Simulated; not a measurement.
Al2SbP as one 4-atom ordering (P-4m2) on the zincblende lattice, relaxed with r2SCAN in a plane-wave code. Space group P-4m2 (No. 115), tetragonal; conventional cell a = 4.114 Å, c = 5.833 Å, 24.68 Å³ an atom. Around P lie 4 Al at 2.43 Å; around Al lie 2 P at 2.43 Å and 2 Sb at 2.62 Å; around Sb lie 4 Al at 2.62 Å.

The axes x, y and z are those of this cell:
```
CELL_PARAMETERS angstrom
4.11379 0.00000 0.00000
0.00000 4.11379 0.00000
0.00000 0.00000 5.83262
ATOMIC_POSITIONS crystal
P 0.00000 0.00000 0.00000
Al 0.00000 0.50000 0.77759
Sb 0.50000 0.50000 0.50000
Al 0.50000 0.00000 0.22241
```

Unstrained: The PBE gap is direct at Γ: 0.655 eV. The r2SCAN gap is indirect, 0.971 eV (Γ to M), below the direct gap of 0.977 eV at Γ. Least and direct gap differ so little that the kind isn't settled. A second conduction valley, at Γ, lies only 5 meV higher, so their order isn't settled. The HSE06 gap is direct at Γ: 1.261 eV. Meshes: PBE 6×6×4, r2SCAN 6×6×4, HSE06 4×4×4. Strains are changes of length per length. After each strain the atoms were relaxed again with r2SCAN within the symmetry that the strain leaves, so tilts or polar shifts that break it weren't tested; points keep the names that they have in the unstrained zone. These are computed values for a spin-unpolarised cell that may be hypothetical; none is a measurement.

(1) Apply uniaxial -2.91 % along x, other directions held. How far does the gap move, against the unstrained cell?

(2) Estimate what uniaxial +1.12 % along z, other directions held does to the gap.

Answers

(1) PBE: the gap goes from 0.655 to 0.407 eV (-0.248 eV); it turns from direct (Γ) to indirect (Γ → M [(1/2, 1/2, 0)]); least and direct gap lie within 0.04 eV, so its kind isn't settled; with r2SCAN the top three valence levels at Γ, grouped 2+1 from the top over 334 meV, become 1+1+1 over 607 meV. r2SCAN: the gap goes from 0.971 to 0.665 eV (-0.306 eV). HSE06: the gap goes from 1.261 to 0.962 eV (-0.299 eV); it turns from direct (Γ) to indirect (Γ → M [(1/2, 1/2, 0)]). The r2SCAN energy rises by 9.0 meV an atom.

(2) PBE: the gap goes from 0.655 to 0.659 eV (+0.004 eV); with r2SCAN the top three valence levels at Γ, grouped 2+1 from the top over 334 meV, become 2+1 over 394 meV. r2SCAN: the gap goes from 0.971 to 0.954 eV (-0.017 eV). HSE06: the gap goes from 1.261 to 1.254 eV (-0.007 eV); it turns from direct (Γ) to indirect (Γ → M); least and direct gap lie within 0.04 eV, so its kind isn't settled. The r2SCAN energy rises by 1.0 meV an atom.

Spin-orbit coupling is left out, which matters wherever the heavy atoms make up the band edges.

The meshes of the hybrids are coarse, so their gaps aren't converged to the digits shown.

The splittings at Γ are without spin-orbit coupling, which regroups them where it is of like size or larger.

Wall time of the runs with 4 atoms in the input: PBE band structure, 2.2 s on 2 threads; PBE single point (2 runs), 2.7 to 3.4 s each on 4 threads; r2SCAN single point (3 runs), 3.6 to 7.7 s each on 2 to 4 threads; PBE relaxation, 6.9 s on 2 threads; r2SCAN relaxation, 11 s on 2 threads; HSE06 single point (3 runs), 34 to 52 s each on 2 to 4 threads. The processor wasn't recorded. Launch command of the longest: `dft run input.yaml --threads 4 --pin off --max-ram 3686MiB --backend cpu --events-out ev --progress --plain --runs-dir out`. The times give a sense of scale, and aren't a controlled comparison. The program was a development build.
